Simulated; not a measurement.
# RuN: reading a single point

```yaml
crystal:
  lattice:
    - [0.00000, 2.17462, 2.17462]
    - [2.17462, 0.00000, 2.17462]
    - [2.17462, 2.17462, 0.00000]
  atoms:
    - { symbol: Ru, position: [0.00000, 0.00000, 0.00000] }
    - { symbol: N, position: [0.50000, 0.50000, 0.50000] }
```

Method: PBE, collinear spin; PAW, plane waves to 420 eV, 9×9×9 Γ-centred mesh, fermi-dirac occupations (width 0.0232 eV), atoms fixed.

Magnetic state (reached from a saved solution, and it need not be the lowest): Ru1 up.

Problem. Describe some of the short contacts.

Solution. Ru–N at 2.17 Å: least valence density 0.58 e/Å³ and ELF 0.25 there. These are pseudo-fields; inside the PAW spheres they differ from the all-electron ones.

Problem. How large are the moments?

Solution. Ru1 +0.93 μB of spin moment in Bader basins; net size 1.09 μB a cell.

Problem. Give the Bader charges.

Solution. Bader charges in e: Ru +1.12, N -1.12. In the mean Ru gives up most and N takes most.

Problem. What does the stress say?

Solution. The pressure is -6.4 GPa (compression positive), so with the atoms held at these fractions the cell would first shrink.

Problem. Is it stable against the elements?

Solution. 0.94 eV an atom against the elements' usual phases (free molecules for gases, crystals otherwise, with no correction for O₂ or N₂), so at this geometry it isn't bound against them. Relaxing would lower it.

Problem. What happens at the Fermi level?

Solution. It is a metal, with about 3.1 states/eV a cell as the mean within 0.25 eV of the Fermi level, mostly Ru d (80 %) and N p (17 %).

Origin: a known structure type with other elements, at an estimated volume, so it need not be a known compound.

Time and hardware: the run behind this (2 atoms in its input) needed 13 s of wall time on one thread (processor not recorded). The program was a development build.
